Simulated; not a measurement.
**KLaSe2 (NaFeO2-type structure)**

Level of theory: DFT, PBEsol, scalar-relativistic, no spin polarisation; plane waves to 420 eV with PAW datasets, Γ-centred 8×8×8 mesh, 0.05 eV Gaussian smearing; PAW files: the program's generated set soft_2.

Space group R-3m:H (No. 166). a = 4.385 Å, b = 4.385 Å, c = 22.553 Å, α = 90.00°, β = 90.00°, γ = 120.00°
```json
{"atom": "K", "site": "3b", "symmetry": "-3m", "x": "0.6667", "y": "0.3333", "z": "0.8333"}
{"atom": "La", "site": "3a", "symmetry": "-3m", "x": "0.0000", "y": "0.0000", "z": "0.0000"}
{"atom": "Se", "site": "6c", "symmetry": "3m", "x": "0.3333", "y": "0.6667", "z": "0.9289"}
```

The cell came from substitution into a structure type; whether the compound takes it is for experiment to say.

The cell above was scaled in volume, and shape and atoms were relaxed at each volume within its symmetry. Energies are counted from the cell above.

The cell is relaxed to zero pressure at this level.

```tsv
V (Å³/atom)	ΔE (meV/atom)	P from the stress (GPa)
30.051	5.85	1.54
30.677	1.44	0.74
31.303	0.00	0.01
31.929	1.21	-0.63
32.555	4.79	-1.20
```

Question: Do the energies and the pressures agree? Compare −ΔE/ΔV between neighbouring points (1 meV/Å³ = 0.1602 GPa) with the mean of their pressures.

Answer: 
| interval (Å³/atom) | −ΔE/ΔV (GPa) | mean P (GPa) |
| --- | --- | --- |
| 30.05 to 30.68 | 1.1 | 1.1 |
| 30.68 to 31.30 | 0.4 | 0.4 |
| 31.30 to 31.93 | -0.3 | -0.3 |
| 31.93 to 32.56 | -0.9 | -0.9 |
They differ by 0.01 GPa at most.

Question: What do the two routes give for V0, B0 and B0′?

Answer: A third-order Birch–Murnaghan fit of the energies: V0 = 31.32 Å³/atom, B0 = 34 GPa, B0′ = 4.8. A polynomial of P in ln V, with B = −dP/d ln V at P = 0: V0 = 31.31 Å³/atom, B0 = 34 GPa, B0′ = 4.9.

B0·V0 = 33.8 GPa × 31.32 Å³ = 6.61 eV/atom sets the scale: near the minimum ΔE ≈ ½ B0 V0 x², with x = V/V0 − 1, and a pressure of 0.3 GPa squeezes the volume by about 1 %. At the ends of the curve: x = −4.0 % predicts 5.4 meV/atom and the run gives 5.8; x = +4.0 % predicts 5.2 meV/atom and the run gives 4.8. The lopsidedness is anharmonic: atoms resist being pushed together more than being pulled apart.

For elements this heavy, spin–orbit coupling would shift levels and gaps; it isn't included here.

Wall-clock times with 4 atoms in the input, where recorded: PBEsol single point, 26 s; PBEsol fixed-volume relaxation (4 runs), 32 to 36 s each. They ran on 4 threads (processor not recorded). This isn't a like-for-like benchmark. The program was a development build.
